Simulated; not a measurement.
**Hf started in the widest void in monoclinic HfO2, 97 atoms, charge +2 (first site at 0.556, 0.282, 0.501 in fractions of the cell)**

All numbers come from an electronic-structure code (PAW, plane waves, no spin–orbit coupling) at the single k point (¼, ¼, ¼) without its symmetry partners. The atoms were relaxed with PBEsol in a fixed cell; other functionals are single points on those atoms unless said otherwise. The valence top and gap of the host come from its small cell on a dense mesh, with the band extrema sought between the mesh points, lined up by the mean potential, PBEsol gap 3.97 eV, HSE06 gap 5.67 eV. The charge correction uses an assumed dielectric constant of 18.

Relaxed structure:

```
Hf O
1.0
    10.19203    0.00000   -0.02812
     0.00000   10.35305    0.00000
    -1.73065    0.00000   10.39827
Hf O
33 64
Direct
  0.13937 0.01992 0.10608
  0.13867 0.02106 0.60526
  0.14339 0.52410 0.10761
  0.13867 0.52253 0.60462
  0.64146 0.01577 0.09815
  0.64087 0.00690 0.60700
  0.63756 0.52327 0.10063
  0.63929 0.53296 0.60036
  0.36001 0.26879 0.14764
  0.34530 0.27102 0.66300
  0.36305 0.77336 0.14657
  0.35980 0.77131 0.64714
  0.86948 0.27140 0.13662
  0.86725 0.27133 0.64331
  0.86260 0.77116 0.14579
  0.86606 0.77079 0.64599
  0.35732 0.48463 0.39637
  0.36025 0.47915 0.89998
  0.36123 0.97843 0.39676
  0.36186 0.97826 0.89764
  0.86442 0.48111 0.39214
  0.86812 0.48507 0.90019
  0.86365 0.97696 0.39506
  0.86264 0.97644 0.89512
  0.13911 0.23032 0.35677
  0.13329 0.22914 0.86083
  0.13885 0.73110 0.35481
  0.14207 0.72998 0.85531
  0.65709 0.22855 0.32218
  0.63916 0.22475 0.85403
  0.63919 0.73054 0.35113
  0.63707 0.72742 0.85405
  0.55995 0.26541 0.52891
  0.04236 0.17293 0.16827
  0.03693 0.17006 0.67231
  0.03702 0.67029 0.17132
  0.03790 0.66984 0.67107
  0.53556 0.16533 0.16233
  0.52040 0.14689 0.67929
  0.53576 0.66850 0.16999
  0.53507 0.67056 0.67216
  0.46507 0.41763 0.08432
  0.45498 0.42604 0.58280
  0.46589 0.91743 0.07800
  0.46525 0.91158 0.57524
  0.96832 0.42318 0.08068
  0.96217 0.42105 0.57778
  0.96371 0.92035 0.08147
  0.96288 0.92195 0.58123
  0.46972 0.32717 0.34120
  0.46207 0.32995 0.83272
  0.46725 0.83682 0.32689
  0.46469 0.83159 0.82998
  0.96335 0.33001 0.32704
  0.95204 0.32963 0.82905
  0.96409 0.83189 0.33096
  0.96645 0.82914 0.83073
  0.03544 0.08329 0.42246
  0.03464 0.08012 0.92171
  0.03690 0.58259 0.42020
  0.04050 0.58207 0.92269
  0.53304 0.09046 0.42387
  0.53566 0.07938 0.92027
  0.53275 0.58559 0.42029
  0.53451 0.58030 0.92045
  0.22817 0.38103 0.24444
  0.21311 0.38319 0.74860
  0.22426 0.87988 0.24186
  0.22429 0.87994 0.74103
  0.73009 0.38027 0.22778
  0.69461 0.35604 0.70697
  0.72375 0.87721 0.23947
  0.72673 0.87042 0.74178
  0.27584 0.12959 0.01287
  0.27807 0.13190 0.51387
  0.27904 0.62958 0.01164
  0.27574 0.63056 0.50979
  0.77703 0.12960 0.00526
  0.76187 0.14050 0.50773
  0.77724 0.63059 0.00846
  0.77767 0.63446 0.50724
  0.27794 0.12205 0.26304
  0.26930 0.12150 0.76660
  0.27742 0.62420 0.26120
  0.27789 0.62068 0.76094
  0.78967 0.11242 0.24972
  0.77427 0.11440 0.75744
  0.77644 0.62095 0.25785
  0.77603 0.61221 0.75811
  0.22034 0.37215 0.49363
  0.22294 0.37007 0.99562
  0.22228 0.87316 0.49121
  0.22417 0.87136 0.99175
  0.71876 0.38046 0.47788
  0.72682 0.37266 0.97937
  0.72451 0.87339 0.48901
  0.72418 0.87008 0.98894
```

Chemical potentials μ are those of reference phases of the elements at zero temperature by the same functional (the usual solids, diamond for C, grey Sn, and the molecules H2, N2, O2, F2, Cl2, Br2 and S8).

| functional | E(defect) − E(host) − Σ nμ + q·E_VBM (eV) | monopole (eV) | alignment (eV) | formation energy at E_F = VBM (eV) | moment (μB) | wall time, shared host |
| --- | --- | --- | --- | --- | --- | --- |
| PBEsol | -2.94 | 0.44 | 0.65 | -1.85 | 0 (no spin) | 11 s on NVIDIA GB200 (relaxation) |
| HSE06 | -4.18 | 0.44 | 0.65 | -3.09 | 0 (no spin) | 54 s on NVIDIA GB200 |

HSE06 one-electron levels near the gap (the ten most localised at most), from the host's valence top, not corrected for the charge's images:

| level (eV) | spin | filling | atoms sharing it | element of the atom with most weight |
| --- | --- | --- | --- | --- |
| -0.29 | both | 2.00 | 52.6 | spread |
| -0.24 | both | 2.00 | 35.3 | spread |
| -0.06 | both | 2.00 | 31.8 | spread |
| -0.04 | both | 2.00 | 34.7 | spread |
| 3.95 | both | 2.00 | 7.6 | Hf |
| 5.37 | both | 0.00 | 10.9 | Hf |

All elements are taken at their own reference at once; growth conditions shift these energies, within the limits that competing phases set.

One k point and a cell of this size can leave errors of several tenths of an eV in such numbers.
